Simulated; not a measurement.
**Al4Ni3Pd: rattling a relaxed structure**

The structure comes from a generated guess, relaxed at this level; another structure or a mixture of phases may lie lower.

All numbers below come from an electronic-structure code, DFT PBE, scalar-relativistic, plane waves, PAW. Settings: cutoff 420 eV, Γ-centred mesh 12×12×4 on the computed 8-atom cell, Gaussian smearing of 0.10 eV; no spin polarisation.

The cell below (8 atoms, space group P4/mmm (No. 123)) is relaxed within its symmetry.

```yaml
crystal:
  lattice:
    - [2.92566, 0.00000, 0.00000]
    - [0.00000, 2.92566, 0.00000]
    - [0.00000, 0.00000, 11.89746]
  atoms:
    - { symbol: Al, position: [0.00000, 0.00000, 0.87990] }
    - { symbol: Al, position: [0.00000, 0.00000, 0.12010] }
    - { symbol: Al, position: [0.00000, 0.00000, 0.35977] }
    - { symbol: Al, position: [0.00000, 0.00000, 0.64023] }
    - { symbol: Ni, position: [0.50000, 0.50000, 0.00000] }
    - { symbol: Ni, position: [0.50000, 0.50000, 0.23974] }
    - { symbol: Ni, position: [0.50000, 0.50000, 0.76026] }
    - { symbol: Pd, position: [0.50000, 0.50000, 0.50000] }
```

For the test it was strained at random (σ = 1.5 % a component), the atoms were moved at random (σ = 0.05 Å), and all was relaxed again on a coarse 8×8×2 mesh (in the run’s order of axes) with 0.20 eV smearing, with no symmetry imposed.

Trial moments died out on the coarse mesh, so the last step has no spin; another magnetic start might hold.

Problem. Does it come back?

Solution. It returns, within 1 meV/atom of the unmoved cell on that mesh and with the same symmetry when read at 0.1 Å. No instability shows in this cell; modes of other wave vectors, which need another repeat, aren't tested.

Wall times with 8 atoms in the input, where recorded: PBE single point (2 runs), 9.5 to 61 s each; PBE cell relaxation (2 runs), 2.2 to 2.7 min each. They ran on one thread of Arm Neoverse V2. Launch command: `dft run input.yaml --threads 1 --pin off --max-ram 2560MiB --backend cpu --events-out ev --progress --plain --runs-dir out`. Each time covers all that its run computed. The hosts were shared, and the program was a development build.
